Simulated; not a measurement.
Pd, dhcp: geometry optimisation

Method: DFT, RPBE, plane waves (420 eV) with PAW, scalar-relativistic. The PAW files were generated under PBE, with cores re-solved for the functional.

k-point mesh 13×13×4, Fermi-Dirac smearing 0.05 eV, starting moments 0.50 ×2, -0.50 ×2 μB. Cell and atoms relax.

Starting structure:

```yaml
crystal:
  lattice:
    - [2.7505001182, 0.0, 0.0]
    - [-1.3752500591, 2.3820029755, 0.0]
    - [0.0, 0.0, 8.9831333861]
  atoms:
    - { symbol: Pd, position: [0.0, 0.0, 0.0], spin: 0.5 }
    - { symbol: Pd, position: [0.0, 0.0, 0.5], spin: 0.5 }
    - { symbol: Pd, position: [0.3333333333, 0.6666666667, 0.25], spin: -0.5 }
    - { symbol: Pd, position: [0.6666666667, 0.3333333333, 0.75], spin: -0.5 }
hamiltonian:
  xc: rpbe
  pseudopotentials:
    kind: paw
    paw:
      Pd: "pseudopotentials/Pd.paw"
basis:
  ecutwfc: 420
  fft_grid_basis: typed
kpoints:
  mp_grid: { grid: [13, 13, 4], shift: [0, 0, 0] }
magnetization:
  spin_polarized: true
scf:
  occupations: { method: fermi_dirac, width: 0.05 }
relax:
  max_steps: 60
  f_tol: 0.01
  cell: {}
```

Question: What cell does the relaxation end in?

Answer: P6_3/mmc with a = 2.806 Å, c = 9.279 Å (c/a = 3.308); 15.81 Å³ per atom against 14.71 at the start (7.5 %).

Question: How much energy does the relaxation gain?

Answer: 41.1 meV per atom.

Question: Which magnetic state does it end in?

Answer: non-magnetic.

Run time: the RPBE relaxation behind this (4 atoms in its input) took 1.8 min (wall time) on 2 threads (processor not recorded). The program was a development build.
